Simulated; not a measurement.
Computed with an electronic-structure code (plane waves, PAW, 420 eV cutoff): PBE, scalar-relativistic, no spin polarisation, Γ-centred 12×12×8 mesh, 0.05 eV Gaussian smearing. The datasets are the program's generated set soft_2.

A compound XP2 has these computed properties.

```
Space group                                           : P-3m1 (No. 164)
Conventional cell                                     : a = 3.401 Å, b = 3.401 Å, c = 4.552 Å, α = 90.00°, β = 90.00°, γ = 120.00°
Volume                                                : 15.20 Å³/atom
Band gap                                              : zero (metallic)
Density of states at the Fermi level                  : 0.39 states/(eV·atom)
Bader charges                                         : X -0.20; P 0.10 e
Formation energy from the elements (0 K, uncorrected) : -0.20 eV/atom
Bulk modulus (Birch–Murnaghan)                        : 100 GPa
```

Sites: X on 1a, P on 2d.

Task: Which element is X?
A. Au
B. Hg
C. Os
D. Pt

Result: D. X is Pt, so the compound is PtP2.

The start was a prototype's sites filled with these elements. The Crystallography Open Database lists the compound in space group Pa-3, so this is a trial structure.

Scalar-relativistic only: spin–orbit splittings of the heavy atoms' levels are missing.

Wall-clock times with 3 atoms in the input, where recorded: PBE fixed-volume relaxation (7 runs), 14 to 22 s each; PBE single point, 22 s. They ran on 2 threads of Arm Neoverse V2. Each time covers all that its run computed. The hosts were shared, and the program was a development build.
